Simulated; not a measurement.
# CrCl3 bilayer (AB) in a perpendicular field, part 2 of 5

Aim: how the CrCl3 bilayer (AB) screens a field along its normal, and what the field does to its bands. A positive field points along +c.

Plane-wave DFT, PBE+U-D4, built-in PAW (the session's first sound run).

So far, gap on the k-mesh (eV): step 2 (relaxing the slab) 2.45.

## 3. Single point, field 0

A sawtooth potential applies the field, turning back in the middle of the vacuum. With the dipole correction the typed value is the field outside the slab. The induced dipole is small, so the SCF threshold is tight.

The cell differs from the one that the last finished run ended in (c 48.155 → 26.520 Å).

Contents of input.yaml:

```yaml
crystal:
  lattice:
    - [6.0226712797, 0.0, 0.0]
    - [-3.0113356398, 5.2157863268, 0.0]
    - [0.0, 0.0, 26.5201686883]
  atoms:
    - { symbol: Cl, position: [0.646563339, -0.0001926595, 0.3393643572], spin: -0.08 }
    - { symbol: Cl, position: [0.0001926595, 0.6467559985, 0.3393643572], spin: -0.08 }
    - { symbol: Cl, position: [0.3532440015, 0.353436661, 0.3393643572], spin: -0.08 }
    - { symbol: Cr, position: [0.3333333333, 0.6666666667, 0.3903557831], spin: 2.87 }
    - { symbol: Cr, position: [0.6666666667, 0.3333333333, 0.3902593936], spin: 2.87 }
    - { symbol: Cl, position: [0.352384067, 0.0003511611, 0.4409988411], spin: -0.07 }
    - { symbol: Cl, position: [-0.0003511611, 0.3520329059, 0.4409988411], spin: -0.07 }
    - { symbol: Cl, position: [0.6479670941, 0.647615933, 0.4409988411], spin: -0.07 }
    - { symbol: Cl, position: [0.3142825808, 0.3329821758, 0.5590011587], spin: 0.07 }
    - { symbol: Cl, position: [0.6670178242, 0.981300405, 0.5590011587], spin: 0.07 }
    - { symbol: Cl, position: [0.018699595, 0.6857174192, 0.5590011587], spin: 0.07 }
    - { symbol: Cr, position: [0.0, 0.0, 0.6097406049], spin: -2.87 }
    - { symbol: Cr, position: [0.3333333333, 0.6666666667, 0.6096442162], spin: -2.87 }
    - { symbol: Cl, position: [0.0201033166, 0.3335259892, 0.6606356428], spin: 0.08 }
    - { symbol: Cl, position: [0.6664740108, 0.6865773274, 0.6606356428], spin: 0.08 }
    - { symbol: Cl, position: [0.3134226726, 0.9798966834, 0.6606356428], spin: 0.08 }
magnetization:
  spin_polarized: true
kpoints:
  mp_grid: { grid: [12, 12, 1] }
  band_path:
    path: [[0, 0, 0], [0.5, 0, 0], [0.33333333, 0.33333333, 0], [0, 0, 0]]
    npoints: 16
hamiltonian:
  xc: pbe
  dispersion: d4
  hubbard: { sites: [{ species: Cr, l: d, u_eff: 4.0 }] }
scf:
  occupations: { method: fermi_dirac, width: 0.05 }
  convergence: { dr2_threshold: 1.0e-10 }
efield:
  axis: 3
  dipole_correction: true
  ramp_position: 0.97
  ramp_width: 0.06
  amplitude: 0
output:
  dos: { projected: true, e_range: [-6, 5] }
  bader: true
  write_potential: true
  write_density: true
  volumetric_format: npy
  elf: true
```

Launch:

```console
dft run input.yaml --threads 4 --pin off --max-ram 12288MiB --backend cpu --events-out ev --progress --plain --runs-dir out
```

Numbers of over 12 decimals in the logs are rounded to 6 here.

The log of the run:

```text
[...]
Crystal: 16 atoms, lattice volume = 833.077 Å³
Basis set: ecut = 420 eV, 16223 PW (Γ)
Bands: 93, of which v1, the nominal top of the filled ones, is band 70 counted from 1 (69 counted from 0)
Symmetry: 3 space group operations
k-points: 26 of 144 (time reversal used)
[...]
Starting moments: Σ|m| = 12.38 μB on 16 of 16 sites
[...]
SCF iter   1: F=—  HF=-26481.794214 eV  |F-HF|=—  |Δ(HF+E_count)|=         —  Δρ=3.45e-2 (↑3.45e-2 ↓3.45e-2)  dr2=4.53e1  dr2_m=1.35e0  M=0.000 μB ∫|m|=13.236 μB  β_m=0.30  ethr=3.10e-3  p=0.000 e·Å  D=4.51e-14 V/Å  ΔV_dip=-0.00 eV  dr2_dipole=8.67e-10  V_vac-E_F(+/−)=4.62/4.62 eV  ⟨swp⟩=6.2  Hψ=19197  notcnv=0  defer=478
efield: sawtooth ramp at fractional position 0.9700 (set: `efield.ramp_position`, or a place that a band, a saddle search or an elastic batch's reference lends), width 0.0600; the density the first Hamiltonian is built on has a dipole p = 0.000 e·Å; the dipole correction subtracts the counter field D = 4.51e-14 V/Å, which shifts the + side's vacuum level by -0.00 eV against the − side's; the planar-averaged density in the ramp window peaks in size at 8.4e-7 e/Å³
[...]
SCF iter   2: F=—  HF=-26475.648905 eV  |F-HF|=—  |Δ(HF+E_count)|=    6.15e0  Δρ=1.34e-2 (↑1.34e-2 ↓1.34e-2)  dr2=1.36e0  dr2_m=8.73e-1  M=-0.000 μB ∫|m|=14.944 μB  β_m=1.00  ethr=3.10e-3  p=0.000 e·Å  D=2.36e-6 V/Å  ΔV_dip=-0.00 eV  dr2_dipole=6.05e-10  V_vac-E_F(+/−)=6.88/6.88 eV  ⟨swp⟩=4.0  Hψ=11090  notcnv=0  defer=660  κ⁻¹=1.0e0(r=1)
[...]
SCF iter   5: F=—  HF=-26477.326325 eV  |F-HF|=—  |Δ(HF+E_count)|=   2.97e-1  Δρ=1.33e-3 (↑1.33e-3 ↓1.33e-3)  dr2=3.76e-2  dr2_m=2.21e-3  M=0.000 μB ∫|m|=15.153 μB  β_m=0.54  ethr=6.25e-5  p=-0.000 e·Å  D=-2.60e-7 V/Å  ΔV_dip=0.00 eV  dr2_dipole=1.37e-12  V_vac-E_F(+/−)=6.51/6.51 eV  ⟨swp⟩=4.5  Hψ=6730  notcnv=0  defer=660
density mixer auto → msr1: gapped (density of states about μ 0.08 of a free-electron gas's, 94 screened modes)
SCF iter   6: F=—  HF=-26477.619397 eV  |F-HF|=—  |Δ(HF+E_count)|=   2.93e-1  Δρ=1.24e-3 (↑1.24e-3 ↓1.24e-3)  dr2=4.16e-2  dr2_m=7.87e-4  M=-0.000 μB ∫|m|=15.044 μB  β_m=0.61  ethr=2.68e-5  p=-0.000 e·Å  D=-2.38e-7 V/Å  ΔV_dip=0.00 eV  dr2_dipole=5.38e-12  V_vac-E_F(+/−)=6.56/6.56 eV  ⟨swp⟩=5.2  Hψ=10954  notcnv=0  defer=610
[...]
SCF iter  17: F=-26477.694982 eV  HF=-26477.694982 eV  |F-HF|=9.46e-11  |Δ(HF+E_count)|=  1.71e-10  Δρ=6.05e-8 (↑5.07e-8 ↓6.05e-8)  dr2=7.79e-11  dr2_m=5.51e-12  M=0.000 μB ∫|m|=14.500 μB  ethr=1.00e-12  p=-0.000 e·Å  D=-1.30e-8 V/Å  ΔV_dip=0.00 eV  dr2_dipole=1.03e-15  V_vac-E_F(+/−)=6.47/6.47 eV  ⟨swp⟩=18.3  Hψ=24332  notcnv=0
SCF 1 converged in 17 iterations: F = -26477.694982 eV  dr2 = 7.79e-11
[...]
NSCF: frozen V_eff on 49 k-points
efield: sawtooth ramp at fractional position 0.9700 (kept from the solve that this one continues, or follows in the run), width 0.0600; the density the first Hamiltonian is built on has a dipole p = -0.000 e·Å; the dipole correction subtracts the counter field D = -1.30e-8 V/Å, which shifts the + side's vacuum level by +0.00 eV against the − side's; the planar-averaged density in the ramp window peaks in size at 5.7e-7 e/Å³
SCF converged after 17 iterations
Magnetization: 0.0000 μB (70.0000 up, 70.0000 down)
Absolute magnetization: 14.4933 μB (∫|ρ↑−ρ↓|, with the PAW one-centre terms)
[...]
Per-site moments (μB) at R_I (Å): [(-0.076850, 0.978602), (-0.076850, 0.978602), (-0.076850, 0.978602), (2.873629, 0.978345), (2.872476, 0.977835), (-0.074951, 0.977835), (-0.074951, 0.977835), (-0.074951, 0.977835), (0.074951, 0.977835), (0.074951, 0.977835), (0.074951, 0.977835), (-2.872476, 0.977835), (-2.873629, 0.978345), (0.076850, 0.978602), (0.076850, 0.978602), (0.076850, 0.978602)]
Free energy (F): -26477.694982 eV
[...]
Internal energy: -26477.694982 eV  (E = F + TS)
E sigma→0 (E₀):  -26477.694982 eV
Fermi energy:    -1.777944 eV
Dipole field:    D = -0.000000 V/Å  (p = -0.000000 e·Å, saw-weighted, corrected)
Work function:   Φ+ = 6.4694 eV   Φ− = 6.4694 eV
Levels:          The Fermi level and band energies are counted from a zero that moves with the ramp; work functions are not
[...]
--- Band table (eV; the first three rows and the last of 52) ---
  k-point 0 ↑: bands = [... 66 lower, -3.2534, -3.2534, -3.0371, -3.0371, -0.5218, -0.5218, -0.2920, -0.2920, ... 19 higher]
  k-point 1 ↑: bands = [... 66 lower, -3.2724, -3.2579, -3.0563, -3.0286, -0.5223, -0.5178, -0.3212, -0.2956, ... 19 higher]
  k-point 2 ↑: bands = [... 66 lower, -3.2905, -3.2680, -3.0963, -3.0123, -0.5230, -0.5059, -0.3885, -0.3091, ... 19 higher]
  k-point 25 ↓: bands = [... 66 lower, -3.2855, -3.2726, -3.0510, -3.0423, -0.5454, -0.4745, -0.4627, -0.2794, ... 19 higher]
Occupation matrices written to <dir>
--- Bader charges: 16 sites ---
  site symbol  charge [e]  shift [e]    m [muB]
     0     Cl     -0.5297     0.0005    -0.0329
     1     Cl     -0.5297     0.0005    -0.0329
     2     Cl     -0.5297     0.0005    -0.0329
     3     Cr      1.5890     0.0016     3.0971
     4     Cr      1.5885     0.0016     3.0965
     5     Cl     -0.5295     0.0005    -0.0305
     6     Cl     -0.5295     0.0005    -0.0305
     7     Cl     -0.5295     0.0005    -0.0305
     8     Cl     -0.5295     0.0005     0.0305
     9     Cl     -0.5295     0.0005     0.0305
    10     Cl     -0.5295     0.0005     0.0305
    11     Cr      1.5885     0.0016    -3.0965
    12     Cr      1.5891     0.0016    -3.0971
    13     Cl     -0.5297     0.0005     0.0329
    14     Cl     -0.5297     0.0005     0.0329
    15     Cl     -0.5297     0.0005     0.0329
  estimated error of the sums over rays = 6.4e-4 e
```

It took 7.5 min on 4 threads of Arm Neoverse V1, shared host; peak memory 6.1 GiB; 30 min of CPU time.

This step gave:

```
dipole along the normal           : -1.57e-7 e·Å
gap along the path                : 2.447 eV
ionisation energy, upper face     : 7.684 eV
electron affinity, upper face     : 5.237 eV
gap, the smaller of path and mesh : 2.447 eV
```

Running mean over a fixed 2.5 Å (it still follows the layers) of the planar mean; the ramp of the sawtooth is left out. The electron's electrostatic potential energy less the Fermi level by z:

z (Å), electron's electrostatic potential energy less the Fermi level (eV) and a bar from the least value:
```
      3.5       6.47 ##############################
      4.0       6.47 ##############################
      4.5       6.47 ##############################
      5.0       6.47 ##############################
      5.5       6.47 ##############################
      6.0       6.46 ##############################
      6.5       6.40 ##############################
      7.0       6.06 #############################
      7.5       4.60 #########################
      8.0       2.21 ##################
      8.5       0.15 ############
      9.0      -1.70 ######
      9.5      -3.34 #
     10.0      -3.82 
     10.5      -3.81 
     11.0      -3.71 
     11.5      -2.47 ####
     12.0      -0.63 #########
     12.5       1.16 ###############
     13.0       2.90 ####################
     13.5       2.95 ####################
     14.0       1.23 ###############
     14.5      -0.56 ##########
     15.0      -2.39 ####
     15.5      -3.69 
     16.0      -3.81 
     16.5      -3.82 
     17.0      -3.38 #
     17.5      -1.77 ######
     18.0       0.08 ###########
     18.5       2.11 #################
     19.0       4.51 ########################
     19.5       6.03 #############################
     20.0       6.39 ##############################
     20.5       6.46 ##############################
     21.0       6.47 ##############################
     21.5       6.47 ##############################
     22.0       6.47 ##############################
     22.5       6.47 ##############################
     23.0       6.47 ##############################
```

The density of states has structure finer than the step of the table below, so its rows give means over 0.2 eV, whole bins alone (the curve runs from -6 to 3.21 eV). Peaks (eV: height): total -4.13: 70.3, -1.78: 57.7, -1.48: 106, -1.23: 49.2, 1.25: 108, 1.33: 77.5, 3.13: 54.5; up = down -4.13: 35.2, -1.78: 28.8, -1.48: 52.8, -1.23: 24.6, 1.25: 53.9, 1.33: 38.8, 3.13: 27.2.

Density of states against energy, zero at the Fermi level of the run, which the smearing sets inside the gap; means over each step; values in states/eV a cell:

```
energy (eV)   total  up = down
       -5.8    2.72       1.36
       -5.6    8.99       4.49
       -5.4    12.4       6.19
       -5.2    6.92       3.46
       -5.0    15.5       7.75
       -4.8    17.5       8.75
       -4.6    6.57       3.28
       -4.4    13.8       6.90
       -4.2    24.8       12.4
       -4.0    22.7       11.4
       -3.8    23.7       11.9
       -3.6    19.0       9.48
       -3.4    22.0       11.0
       -3.2    20.8       10.4
       -3.0    15.6       7.82
       -2.8    21.5       10.8
       -2.6    19.6       9.81
       -2.4    19.1       9.53
       -2.2    24.1       12.0
       -2.0    14.9       7.45
       -1.8    27.1       13.6
       -1.6    24.2       12.1
       -1.4    26.7       13.3
       -1.2    8.61       4.30
       -1.0       0          0
       -0.8       0          0
       -0.6       0          0
       -0.4       0          0
       -0.2       0          0
        0.0       0          0
        0.2       0          0
        0.4       0          0
        0.6       0          0
        0.8       0          0
        1.0       0          0
        1.2    23.9       12.0
        1.4    23.1       11.6
        1.6  0.0271     0.0136
        1.8       0          0
        2.0       0          0
        2.2       0          0
        2.4       0          0
        2.6       0          0
        2.8       0          0
        3.0    8.42       4.21
```

Projected DOS per atom over height of the atomic layer and energy from the Fermi level. Layers: Cl3 Cr2 Cl3 Cl3 Cr2 Cl3 from below.

Values in states/eV, 22 rows by 6 columns, each cell a mean:
```
0.2 4.6 0.2 0.2 4.6 0.2
0.0 0.0 0.0 0.0 0.0 0.0
0.0 0.0 0.0 0.0 0.0 0.0
0.0 0.0 0.0 0.0 0.0 0.0
0.7 2.7 0.7 0.7 2.7 0.7
0.0 0.0 0.0 0.0 0.0 0.0
0.0 0.0 0.0 0.0 0.0 0.0
0.0 0.0 0.0 0.0 0.0 0.0
0.0 0.0 0.0 0.0 0.0 0.0
0.0 0.0 0.0 0.0 0.0 0.0
0.5 0.2 0.6 0.6 0.2 0.5
2.2 0.5 2.1 2.1 0.5 2.2
1.5 0.5 1.4 1.4 0.5 1.5
1.5 0.4 1.5 1.5 0.4 1.5
1.3 0.9 1.2 1.2 0.9 1.3
1.2 1.7 1.2 1.2 1.7 1.2
1.3 1.5 1.3 1.3 1.5 1.3
1.4 1.1 1.5 1.5 1.1 1.4
0.7 0.5 0.7 0.7 0.5 0.7
0.7 1.6 0.7 0.7 1.6 0.7
0.4 1.4 0.4 0.4 1.4 0.4
0.2 0.5 0.2 0.2 0.5 0.2
```
Columns: height of the atomic layer (Å) from 9 to 17.5 (not evenly spaced); rows upwards: energy from the Fermi level (eV) from -5.96 to 3.22.

Projected DOS per atom, spin up over height of the atomic layer and energy from the Fermi level. Layers: Cl3 Cr2 Cl3 Cl3 Cr2 Cl3 from below.

Ten even steps from '0' (0.0 states/eV) to '9' (4.6 states/eV), each cell a mean:
```
000090
000000
000000
000000
151000
000000
000000
000000
000000
000000
101000
202202
101101
101101
111101
121101
121101
111101
000000
030000
030000
010000
```
Columns: height of the atomic layer (Å) from 9 to 17.5 (not evenly spaced); rows upwards: energy from the Fermi level (eV) from -5.96 to 3.22.

Projected DOS per atom, spin down over height of the atomic layer and energy from the Fermi level. Layers: Cl3 Cr2 Cl3 Cl3 Cr2 Cl3 from below.

Ten even steps from '0' (0.0 states/eV) to '9' (4.6 states/eV), each cell a mean:
```
090000
000000
000000
000000
000151
000000
000000
000000
000000
000000
000101
202202
101101
101101
101111
101121
101121
101111
000000
000030
000030
000010
```
Columns: height of the atomic layer (Å) from 9 to 17.5 (not evenly spaced); rows upwards: energy from the Fermi level (eV) from -5.96 to 3.22.

Deep bands are left out, so band numbers here count from the lowest band kept and differ from the log's. The electronic bands at the labelled points (eV, zero at the Fermi level of the run, which the smearing sets inside the gap; # counts the bands kept):

| point | up #27 | up #28 | up #29 | up #30 | down #27 | down #28 | down #29 | down #30 |
| --- | --- | --- | --- | --- | --- | --- | --- | --- |
| Γ | -1.26 | -1.26 | 1.26 | 1.26 | -1.26 | -1.26 | 1.26 | 1.26 |
| halfway | -1.36 | -1.22 | 1.26 | 1.29 | -1.36 | -1.22 | 1.26 | 1.29 |
| M | -1.37 | -1.22 | 1.25 | 1.30 | -1.37 | -1.22 | 1.25 | 1.30 |
| halfway | -1.33 | -1.23 | 1.24 | 1.30 | -1.33 | -1.23 | 1.24 | 1.30 |
| K | -1.27 | -1.26 | 1.23 | 1.30 | -1.27 | -1.26 | 1.23 | 1.30 |
| halfway | -1.38 | -1.22 | 1.25 | 1.29 | -1.38 | -1.22 | 1.25 | 1.29 |
| Γ | -1.26 | -1.26 | 1.26 | 1.26 | -1.26 | -1.26 | 1.26 | 1.26 |

Spin density in the ca plane at fractional y = 0.667, with atoms of Cl and Cr within 0.2 Å of it.

Ten even steps from '0' (-3.9 e/Å³) to '9' (3.9 e/Å³), each cell a mean:
```
44444444455444444555555544445544444444444444
44444444555444444555555444455555444444444444
44444445554444444555554444555555444444444444
44444455544444444455554445555555544444444444
44444455444444444444444455555555544444444444
44444555444444444444444445555555444444444444
44444555554444444444444444555555444444444444
44445555555444444444444444455555444444444444
44455555555554444444444444444554444444444444
44555557865555444444444313444444444444444444
44555558975555544444444201444444444444444444
44455556765555544444444323444444444444444444
44444555555555444455444444444444444444444444
44444455555554444555554444444444444444444444
44444444555544444555555544444444444444444444
44444444455444444555555554444444444444444444
```
Columns run along c (16.0 Å, from fractional 0.28 to 0.89 of the cell), rows up along a (6.0 Å). Atoms in or near the plane, at fractional coordinates: Cl at (0.34, 0.00), Cr at (0.39, 0.33), Cl at (0.44, 0.65), Cl at (0.56, 0.02), Cr at (0.61, 0.33), Cl at (0.66, 0.67).

Electrostatic potential energy in the ca plane at fractional y = 0.667, with atoms of Cl and Cr within 0.2 Å of it. With pseudopotentials it is smooth inside the atoms' cores, unlike the true potential.

Ten even steps from '0' (-44 eV) to '9' (5 eV), each cell a mean:
```
99999999999999999961004899999999996100389999
99999999999999999986457999999999998644799999
99999999999999999999889999988899999988999998
99999999999999999999999998632589999999999863
99999999999999999999999997200179999999999830
99999999999999999999999997200169999999999720
99999999999999999999999988410379999999998851
99999999999999999999998777766799999999877776
99999999999999999999986434688999999998642468
99999999999999999999973000489999999997400048
99999999999999999999972000379999999997200037
99999999999999999999984001489999999998400148
99999999999999999999887435789999999988743578
99999999999999999986557888899999998755788889
99999999999999999962004899999999997200489999
99999999999999999950002899999999995000279999
```
Columns run along c (16.0 Å, from fractional 0.06 to 0.67 of the cell; values clipped at the 3rd and 97th percentile), rows up along a (6.0 Å). Atoms in or near the plane, at fractional coordinates: Cl at (0.34, 0.00), Cr at (0.39, 0.33), Cl at (0.44, 0.65), Cl at (0.56, 0.02), Cr at (0.61, 0.33), Cl at (0.66, 0.67).

Valence density in the ca plane at fractional y = 0.667, with atoms of Cl and Cr within 0.2 Å of it. It is the smooth field of the valence electrons, not physical close to the nuclei.

Ten steps, logarithmic in the rise over the least value, from '0' (0 e/Å³) to '9' (18 e/Å³), each cell a mean:
```
01344442100000000134444210000000000000000000
01234431000110000023443110011000000000000000
00112211012222100011221101122210000000000000
00000000123443210000000012344421000000000000
00000000124444310000000012444431000000000000
00000000134434310000000013443431000000000000
00000000124444310000000012444431000000000000
00000111223333100000011122333310000000000000
00000124542211000000012454222100000000000000
00000147874110000000014787411000000000000000
00000158985100000000015898510000000000000000
00001147874100000000113787410000000000000000
00012223432100000001222343210000000000000000
00234432111000000023443211100000000000000000
01344542100000000134444210000000000000000000
01443443100000000134344310000000000000000000
```
Columns run along c (16.0 Å, from fractional 0.28 to 0.89 of the cell), rows up along a (6.0 Å). Atoms in or near the plane, at fractional coordinates: Cl at (0.34, 0.00), Cr at (0.39, 0.33), Cl at (0.44, 0.65), Cl at (0.56, 0.02), Cr at (0.61, 0.33), Cl at (0.66, 0.67).

The gap is 2.45 eV, with the valence edge 7.68 eV and the conduction edge 5.24 eV under the upper vacuum level.

## 4. Single point, field 0.05 V/Å

Edit input.yaml of step 3 so:

```diff
@@ -41,6 +41,4 @@
   ramp_width: 0.06
-  amplitude: 0
+  amplitude: 0.05
 output:
-  dos: { projected: true, e_range: [-6, 5] }
-  bader: true
   write_potential: true
@@ -48,2 +46 @@
   volumetric_format: npy
-  elf: true
```

The log of the run:

```text
[...]
Crystal: 16 atoms, lattice volume = 833.077 Å³
Basis set: ecut = 420 eV, 16223 PW (Γ)
Bands: 93, of which v1, the nominal top of the filled ones, is band 70 counted from 1 (69 counted from 0)
Symmetry: 3 space group operations
k-points: 26 of 144 (time reversal used)
[...]
Starting moments: Σ|m| = 12.38 μB on 16 of 16 sites
[...]
k-point 1 ↑: bands = [... 66 lower, -3.2739, -3.2309, -3.0987, -3.0717, -0.5663, -0.5618, -0.3653, -0.3397, ... 19 higher]
  k-point 2 ↑: bands = [... 66 lower, -3.3220, -3.2560, -3.1338, -3.0556, -0.5671, -0.5499, -0.4326, -0.3532, ... 19 higher]
  k-point 25 ↓: bands = [... 66 lower, -3.2424, -3.2334, -3.0079, -3.0009, -0.5015, -0.4304, -0.4188, -0.2354, ... 19 higher]
Occupation matrices written to <dir>
[key lines of the parts left out:]
SCF converged after 18 iterations
Magnetization: 0.0000 μB (70.0000 up, 70.0000 down)
Free energy (F): -26477.696744 eV
Fermi energy:    -1.778386 eV
Dipole field:    D = 0.015307 V/Å  (p = 0.070469 e·Å, saw-weighted, corrected)
```

The job ended after 7 min (4 threads; peak memory 6.1 GiB).

The dipole is 0.0705 e·Å, and the gap 2.361 eV.

## 5. Atoms held, field -0.05 V/Å

Edit input.yaml of step 4 so:

```diff
@@ -41,3 +41,3 @@
   ramp_width: 0.06
-  amplitude: 0.05
+  amplitude: -0.05
 output:
```

The log of the run:

```text
[...]
Crystal: 16 atoms, lattice volume = 833.077 Å³
Basis set: ecut = 420 eV, 16223 PW (Γ)
Bands: 93, of which v1, the nominal top of the filled ones, is band 70 counted from 1 (69 counted from 0)
Symmetry: 3 space group operations
k-points: 26 of 144 (time reversal used)
[...]
Starting moments: Σ|m| = 12.38 μB on 16 of 16 sites
[...]
k-point 1 ↑: bands = [... 66 lower, -3.2368, -3.2317, -3.0129, -2.9846, -0.4784, -0.4738, -0.2772, -0.2516, ... 19 higher]
  k-point 2 ↑: bands = [... 66 lower, -3.2513, -3.2390, -3.0561, -2.9684, -0.4791, -0.4619, -0.3445, -0.2651, ... 19 higher]
  k-point 25 ↓: bands = [... 66 lower, -3.3293, -3.3050, -3.0934, -3.0819, -0.5894, -0.5186, -0.5067, -0.3236, ... 19 higher]
Occupation matrices written to <dir>
[key lines of the parts left out:]
SCF converged after 18 iterations
Magnetization: -0.0000 μB (70.0000 up, 70.0000 down)
Free energy (F): -26477.696744 eV
Fermi energy:    -1.778386 eV
Dipole field:    D = -0.015307 V/Å  (p = -0.070469 e·Å, saw-weighted, corrected)
```

Wall time 7 min (4 threads); peak memory 6.1 GiB; 28 min of CPU time.

The dipole is -0.0705 e·Å, and the gap 2.361 eV.

(Part 2 of 5 ends here.)

[Logs are printed without paths, hosts, clocks, repeated set-up lines and the standing remarks that a program may print on its own settings, such as how far it seeks lower states.]

[Hosts, paths, dates, database ids (printed as entryN), source tags and the programs' standing remarks are cut or masked in the printed files.]

[Maps of the electrostatic potential energy from the program leave out the sawtooth potential of an applied field or a dipole correction, so their vacuum need not be flat; planar profiles and work functions include it.]

[The density of states shown here was stored with 400 of the rows of the run's finer table, so its peaks can read low, often by over a quarter, or be missed, and its means over a window can be off by a tenth or more.]
